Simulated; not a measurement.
## Relaxing ZrTi in the L10 type

First guess:

```xyz
2
Lattice="3.0725 0.0000 0.0000 0.0000 3.0725 0.0000 0.0000 0.0000 4.1785" Properties=species:S:1:pos:R:3 pbc="T T T"
Ti    0.0000    0.0000    0.0000
Zr    1.5362    1.5362    2.0893
```

Level of theory: DFT, PBEsol, PAW with the program's default frozen-core files, scalar-relativistic.

Cell and atoms relax within the symmetry of the start on a 13×13×10 k mesh with 0.05 eV Fermi–Dirac smearing.

The start is built from a prototype, known or not as a phase of this compound; the cutoff is 420 eV.

What is the pressure of the first guess?

-1.25 GPa.

What does it relax to?

a = 3.058 Å, b = 3.058 Å, c = 4.166 Å, α = 90.00°, β = 90.00°, γ = 90.00° (conventional cell), 19.48 Å³ per atom:
```
CELL_PARAMETERS angstrom
3.05824 0.00000 0.00000
0.00000 3.05824 0.00000
0.00000 0.00000 4.16604
ATOMIC_POSITIONS crystal
Ti 0.00000 0.00000 0.00000
Zr 0.50000 0.50000 0.50000
```

How much energy does the relaxation release?

1 meV/atom.

Cost: the run behind this (2 atoms in its input) needed 38 s of wall time on one thread of AMD EPYC (Zen 3), with a peak memory of 0.43 GiB. The host was shared, and the program was a development build.
